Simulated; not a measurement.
# Run, K₂ReI₆

Input file of the program:

```yaml
crystal:
  lattice:
    - [0.0, 5.42187241, 5.42187241]
    - [5.42187241, 0.0, 5.42187241]
    - [5.42187241, 5.42187241, 0.0]
  atoms:
    - { symbol: K, position: [0.25, 0.25, 0.25] }
    - { symbol: K, position: [0.75, 0.75, 0.75] }
    - { symbol: Re, position: [0.0, 0.0, 0.0] }
    - { symbol: I, position: [0.757, 0.243, 0.243] }
    - { symbol: I, position: [0.243, 0.757, 0.243] }
    - { symbol: I, position: [0.243, 0.757, 0.757] }
    - { symbol: I, position: [0.757, 0.243, 0.757] }
    - { symbol: I, position: [0.243, 0.243, 0.757] }
    - { symbol: I, position: [0.757, 0.757, 0.243] }
  symmetry: { tolerance: 0.0003 }
kpoints:
  mp_grid: { grid: [6, 6, 6], shift: [0, 0, 0] }
  band_path:
    path:
      - [0.0, 0.0, 0.0]
      - [0.5, 0.0, 0.5]
      - [0.625, 0.25, 0.625]
      - [0.375, 0.375, 0.75]
      - [0.0, 0.0, 0.0]
      - [0.5, 0.5, 0.5]
      - [0.5, 0.25, 0.75]
      - [0.5, 0.0, 0.5]
    npoints: 8
magnetization:
  spin_polarized: false
scf:
  occupations: { method: fermi_dirac, width: 0.1199 }
  lower_state_search: "off"
  max_iter: 200
hamiltonian:
  pseudopotentials: { kind: paw }
  xc: pbesol
basis:
  ecutwfc: 420
  fft_grid_basis: typed
output:
  forces: true
  stress: true
  eigenvalues: true
  bader: true
  populations: true
  elf: true
  write_potential: true
  volumetric_format: npy
  dos:
    e_range: [-12, 8]
    de: 0.05
    projected: { site_lists: { I: [I], K: [K], Re: [Re] } }
checkpoint:
  read: saved_state
```

The run starts from an earlier solution of this cell. 

Output (shortened):

```
band count auto-derived: 82 (N_el = 135.0; filled up to band 68; 81 by the electrons, moments and atoms)
Pseudopotentials: kind: paw
Pseudopotential: K, paw, valence charge 9, recommended cutoff 420 eV (normal), K.paw
Pseudopotential: Re, paw, valence charge 15, recommended cutoff 420 eV (normal), Re.paw
Pseudopotential: I, paw, valence charge 17, recommended cutoff 420 eV (normal), I.paw
Functional definition: PBEsol
  exchange = pbesol_x
  correlation = pbesol_c
Crystal: 9 atoms, lattice volume = 318.770 Å³
Basis set: ecut = 420 eV, 6231 PW (Γ), exchange–correlation on 108×108×108 points (8 copies of the dense FFT grid, shifted against one another)
Bands: 82, of which v1, the nominal top of the filled ones, is band 68 counted from 1 (67 counted from 0)
Symmetry: 48 space group operations
Space group: Fm-3m (ITA 225), of the structure as read, at distance tolerance 2.0e-3 Å
k-points: 16 of 216
Initial density: read from a saved state, or passed on in memory by an earlier SCF of this step, an earlier step, the calling program or the single point that the run made first
Functional: x = pbesol(κ = 0.804, μ = 0.1235), c = pbesol(β = 0.046)
Free energy (F): -58368.0274 eV
Harris-Foulkes:  -58368.0274 eV  (|F-HF|=1.75e-8)
Internal energy: -58367.6881 eV  (E = F + TS)
E sigma→0 (E₀):  -58367.8578 eV
Entropy (-TS):   -0.3392 eV (-37.691 meV/atom)
Fermi energy:    6.7694 eV
--- Per-component energies (eV) ---
  E_band       = -2717.8597
  E_kinetic    = 2187.5899
  E_local      = -15638.9360  (includes V_loc(G=0)·N_el)
  E_nonlocal   = -451.7487
  E_hartree    = 7646.4340
  E_xc         = -1430.4687
  E_vxc        = -1401.1483  (∫ρ·V_xc dr)
  E_paw        = -38474.5933  (= ΣΔE_a)
  E_vpaw       = -2706.4787  (= ΣTr[D̂ρ^β])
  E_aug_tail   = 0.0000  (compensation charges beyond the density's cutoff)
  E_ewald      = -12208.8873
  E_core_change = 2.9219  (= ΣΔE_core)
  E_smearing   = -0.3392  (= −TS)
--- Forces (eV/Å), atoms counted from 1 ---
  atom   1  K      0.0000     0.0000     0.0000
  atom   2  K      0.0000     0.0000     0.0000
  atom   3  Re     0.0000     0.0000     0.0000
  atom   4  I      0.6278     0.0000     0.0000
  atom   5  I      0.0000     0.6278     0.0000
  atom   6  I     -0.6278     0.0000     0.0000
  atom   7  I      0.0000    -0.6278     0.0000
  atom   8  I      0.0000     0.0000     0.6278
  atom   9  I      0.0000     0.0000    -0.6278
--- Stress (GPa, compression-positive) ---
        2.0224       0.0000       0.0000
        0.0000       2.0224       0.0000
        0.0000       0.0000       2.0224
  P = ⅓ Tr σ = 2.0224 GPa (20.224 kbar)
--- Löwdin populations: 9 sites ---
  site symbol       q [e]
     0      K      8.3296
     1      K      8.3296
     2     Re     14.6953
     3      I     17.1977
     4      I     17.1977
     5      I     17.1977
     6      I     17.1977
     7      I     17.1977
     8      I     17.1977
  spilling = 0.0034 (of n_electrons = 135.0000)
```

Origin: a known structure type with other elements, at an estimated volume, so it need not be a known compound. Caveats: odd electron count without spin polarisation, so a magnetic state may lie lower.

The run behind this (9 atoms in its input) took 2.2 min (wall time) on one thread (processor not recorded). The program was a development build.
